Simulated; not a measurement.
Level of theory: DFT PBE, scalar-relativistic, plane waves, PAW, and for the lanthanide a 4f-in-core norm-conserving potential. All cells share a 770 eV cutoff and Γ-centred k meshes spaced at most about 0.3 Å⁻¹ (about 0.25 or finer for metals, 2π included). No spin polarisation.

Each guess is relaxed in cell and atoms at zero pressure, on a coarse mesh first where it starts far from rest and then on a converged one. The steps can't lower the symmetry of the start, but it can rise. Energies are static (0 K, no zero-point motion).

Two unrelaxed guesses for Er3Se:

A.

```yaml
crystal:
  lattice:
    - [4.70436, 0.00000, 0.00000]
    - [-2.35218, 4.07410, 0.00000]
    - [0.00000, 0.00000, 6.03495]
  atoms:
    - { symbol: Er, position: [0.33333, 0.66667, 0.50000] }
    - { symbol: Er, position: [0.66667, 0.33333, 0.50000] }
    - { symbol: Er, position: [0.00000, 0.00000, 0.50000] }
    - { symbol: Se, position: [0.00000, 0.00000, 0.00000] }
```

B.

```yaml
crystal:
  lattice:
    - [6.13057, 0.00000, 0.00000]
    - [0.00000, 6.13057, 0.00000]
    - [0.00000, 0.00000, 6.13057]
  atoms:
    - { symbol: Er, position: [0.25000, 0.00000, 0.50000] }
    - { symbol: Er, position: [0.50000, 0.75000, 0.00000] }
    - { symbol: Er, position: [0.75000, 0.00000, 0.50000] }
    - { symbol: Er, position: [0.50000, 0.25000, 0.00000] }
    - { symbol: Er, position: [0.00000, 0.50000, 0.75000] }
    - { symbol: Er, position: [0.00000, 0.50000, 0.25000] }
    - { symbol: Se, position: [0.00000, 0.00000, 0.00000] }
    - { symbol: Se, position: [0.50000, 0.50000, 0.50000] }
```

Question: Where do they end, and which end is lower?

Answer: B ends lower, by 0.61 eV/atom. A: P6/mmm at 28.9 Å³/atom → P6/mmm at 39.5 Å³/atom; B: Pm-3n at 28.8 Å³/atom → Pm-3n at 26.4 Å³/atom. Counting Er atoms around Se (those within 1.25 times the shortest such distance or 1.15 times the sum of covalent radii, 1.27 where that leaves under three), the end of A has Se 2 and the end of B has Se 12. End of A. Conventional cell: a = 5.842 Å, c = 5.343 Å. Er on a site of symmetry -6m2 has 6 Er at 3.37 Å; Er on a site of symmetry 6/mmm is surrounded by 2 Se at 2.67 Å and 6 Er at 3.37 Å; Se is surrounded by 2 Er at 2.67 Å. End of B. Conventional cell: a = 5.956 Å. Er is surrounded by 2 Er at 2.98 Å, 4 Se at 3.33 Å and 8 Er at 3.65 Å; around Se lie 12 Er at 3.33 Å.

Ends held by symmetry can be saddle points. Neither end is the lowest form computed: that has space group P4/mmm (No. 123) and lies 0.30 eV/atom below the better end. In P6/mmm an odd number of valence electrons (the lanthanide is held trivalent, its 4f shell in the core) allows no gap without spin; another valence of the lanthanide, a larger cell or a magnetic state could open one. Some candidate types were left out of the draw beforehand, so a known form may be missing.

The lanthanide is trivalent by construction, without f bands, f moments or other valences.
